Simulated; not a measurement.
## Structure search for Mg2GeN2

The calculation used an electronic-structure code, DFT PBE, scalar-relativistic, plane waves, PAW. All cells share a 420 eV cutoff and Γ-centred k meshes spaced at most about 0.3 Å⁻¹ (about 0.25 or finer for metals, 2π included). No spin polarisation.

Formation energies are uncorrected and refer to the elements' standard structures at the same level (N₂ as a molecule).

Temperature and zero-point effects are left out. Larger cells and other orderings weren't all tried, so the list isn't exhaustive. For metals, differences of a few meV/atom aren't resolved. Kohn–Sham gaps at this level usually fall short of measured ones. The zero gap of I4/mmm may come from the functional, which often closes small gaps.

Invented guesses were relaxed alike, and ends that match in structure were merged. ΔE counts from the first row. Coordination counts N atoms around Ge and Mg (those within 1.25 times the shortest such distance or 1.15 times the sum of covalent radii, 1.27 where that leaves under three; a plus sign parts nearer from farther groups; a slash parts the counts of unlike sites). The ends were matched against large subsets of the Crystallography Open Database and the Materials Project, so a missing match doesn't prove that a structure is unreported.

```
#                         reached from  type and space group  atoms  Å³/atom    coordination  ΔE (meV/atom)  gap on mesh (eV)  in databases
1                          random cell         R3m (No. 160)      5     13.0  Mg 3/3+3, Ge 3              0              0.58      no match
2  a cell proposed by chemical analogy      I4/mmm (No. 139)      5     12.0      Mg 5, Ge 2             60              0.00      no match
3                 Ca2AlPt2 type (C2/c)         C2/c (No. 15)     10     12.9    Mg 4, Ge 2+2            154              0.88      no match
4  a cell proposed by chemical analogy         Immm (No. 71)      5     11.9      Mg 4, Ge 4            193              0.17      no match
5                 Pr2CdCu2 type (C2/m)         C2/m (No. 12)     10     13.4      Mg 4, Ge 2            193              0.00      no match
```

The lowest: Space group R3m (No. 160), trigonal, a = 3.132 Å, c = 22.934 Å. Mg on its first site has 3 N at 2.07 Å; Mg on its second site is surrounded by 3 N at 2.13 Å and 3 N at 2.62 Å; around Ge lie 3 N at 2.04 Å; N on its first site is surrounded by 6 Mg at 2.07–2.13 Å; around N on its second site lie 3 Ge at 2.04 Å. Its energy over the elements is −0.351 eV/atom. Whether it is stable depends on the other phases of the system, which aren't compared here. An observed structure of this formula, if there is one, may be missing.

```cif
data_structure
_symmetry_space_group_name_H-M 'R3m:H'
_symmetry_Int_Tables_number 160
_cell_length_a 3.1317
_cell_length_b 3.1317
_cell_length_c 22.9337
_cell_angle_alpha 90.000
_cell_angle_beta 90.000
_cell_angle_gamma 120.000
_cell_volume 194.79
loop_
_atom_site_label
_atom_site_type_symbol
_atom_site_symmetry_multiplicity
_atom_site_Wyckoff_symbol
_atom_site_fract_x
_atom_site_fract_y
_atom_site_fract_z
_atom_site_occupancy
Mg1 Mg 3 a 0.33333 0.66667 0.03908 1
Mg2 Mg 3 a 0.66667 0.33333 0.13154 1
Ge1 Ge 3 a 0.33333 0.66667 0.25568 1
N1 N 3 a 0.00000 0.00000 0.08282 1
N2 N 3 a 0.00000 0.00000 0.21435 1
```

The second: Space group I4/mmm (No. 139), tetragonal, a = 3.107 Å, c = 12.398 Å. Mg is surrounded by 5 N at 2.20–2.22 Å; around Ge lie 2 N at 1.91 Å; N has 1 Ge at 1.91 Å and 5 Mg at 2.20–2.22 Å. Counting N atoms around Ge and Mg, the first has Mg 3/3+3, Ge 3 and the second has Mg 5, Ge 2. Cells relaxed within their symmetry can be saddle points. Some types were kept out of the candidates beforehand, so the set may lack a known form.
